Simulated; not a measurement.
## Relaxation: FeSb

Launch command:

```bash
dft run input.yaml --threads 2 --pin off --max-ram 4096MiB --backend cpu --events-out ev --progress --plain --runs-dir out
```

input.yaml:

```yaml
crystal:
  lattice:
    - [2.76570988, 2.76570988, 0.0]
    - [-2.76570988, 2.76570988, 0.0]
    - [0.0, 0.0, 5.53141975]
  atoms:
    - { symbol: Fe, position: [0.0, 0.0, 0.0], spin: 5.0 }
    - { symbol: Fe, position: [0.5, 0.5, 0.5], spin: 5.0 }
    - { symbol: Sb, position: [0.0, 0.0, 0.5] }
    - { symbol: Sb, position: [0.5, 0.5, 0.0] }
kpoints:
  mp_grid: { grid: [6, 6, 4], shift: [0, 0, 0] }
magnetization:
  spin_polarized: true
scf:
  occupations: { method: fermi_dirac, width: 0.06 }
  lower_state_search: "off"
hamiltonian:
  pseudopotentials: { kind: paw }
  xc: pbe
  hubbard:
    projectors: all-electron-ortho-atomic
    sites: [{ species: Fe, l: d, u_eff: 6.71 }]
basis:
  ecutwfc: 420
  fft_grid_basis: typed
relax:
  max_steps: 80
  cell: { p_target: 0.0 }
output:
  forces: true
  stress: true
  eigenvalues: true
  bader: true
  populations: true
  elf: true
  write_potential: true
  volumetric_format: npy
  dos:
    e_range: [-12, 8]
    de: 0.05
    projected: { site_lists: { Fe: [Fe], Sb: [Sb] } }
checkpoint:
  read: saved_state
```

Origin of the cell: a known structure type with other elements, at an estimated volume, so it need not be a known compound.

The saved state is a converged single point of the same cell, with its larger moments on Fe1 up, Fe2 up.

Steps («new basis» is an SCF on plane waves selected anew at the same cell):

```tsv
step	ΔF (meV/atom)	max force component (eV/Å)	P (GPa)	volume (Å³)	SCF iterations	step was
1	0.0	0.000	7.46	84.62	10	accepted
2	-39.0	0.000	-2.21	97.19	8	accepted
3	-45.8	0.000	-0.36	94.00	6	accepted
4	-46.1	0.000	0.02	93.40	5	accepted
5	-46.9	0.000	0.04	93.40	9	new basis
6	-46.9	0.000	0.00	93.46	5	accepted
7	-46.9	0.000	0.00	93.46	6	new basis
```

Step 1, with forces in eV/Å:

```xyz
4
Lattice="2.766 2.766 0.000 -2.766 2.766 0.000 0.000 0.000 5.531" Properties=species:S:1:pos:R:3:forces:R:3 pbc="T T T" step=1
Fe    0.000    0.000    0.000    0.000    0.000    0.000
Fe    0.000    2.766    2.766    0.000    0.000    0.000
Sb    0.000    0.000    2.766    0.000    0.000    0.000
Sb    0.000    2.766    0.000    0.000    0.000    0.000
```

Step 2, with forces in eV/Å:

```xyz
4
Lattice="2.901 2.901 0.000 -2.901 2.901 0.000 0.000 0.000 5.776" Properties=species:S:1:pos:R:3:forces:R:3 pbc="T T T" step=2
Fe    0.000    0.000    0.000    0.000    0.000    0.000
Fe    0.000    2.901    2.888    0.000    0.000    0.000
Sb    0.000    0.000    2.888    0.000    0.000    0.000
Sb    0.000    2.901    0.000    0.000    0.000    0.000
```

Step 3, with forces in eV/Å:

```xyz
4
Lattice="2.869 2.869 0.000 -2.869 2.869 0.000 0.000 0.000 5.711" Properties=species:S:1:pos:R:3:forces:R:3 pbc="T T T" step=3
Fe    0.000    0.000    0.000    0.000    0.000    0.000
Fe    0.000    2.869    2.855    0.000    0.000    0.000
Sb    0.000    0.000    2.855    0.000    0.000    0.000
Sb    0.000    2.869    0.000    0.000    0.000    0.000
```

Step 7, with forces in eV/Å:

```xyz
4
Lattice="2.864 2.864 0.000 -2.864 2.864 0.000 0.000 0.000 5.695" Properties=species:S:1:pos:R:3:forces:R:3 pbc="T T T" step=7
Fe    0.000    0.000    0.000    0.000    0.000    0.000
Fe    0.000    2.864    2.848    0.000    0.000    0.000
Sb    0.000    0.000    2.848    0.000    0.000    0.000
Sb    0.000    2.864    0.000    0.000    0.000    0.000
```

```yaml
Free_energy_lowered_by: 46.9 meV/atom
Volume_change: 10.45 %
Final_pressure: 0.00 GPa
Relaxation_steps_listed: 7
Gap_on_the_mesh: none (metal)
Site_moments_at_the_end_small_spheres_which_read_low: Fe1 +3.1, Fe2 +3.1 μB
Total_moment: 6.50 μB
```

Caveats: no spin-orbit coupling, though heavy elements are present; the magnetic state was chosen at the start cell and may not be the lowest after relaxing; the relaxation held the start's symmetry, so the end may be a saddle point.

The run took 80 s on 2 threads of Arm Neoverse V1 (shared host), peak memory 0.59 GiB, from a saved density.
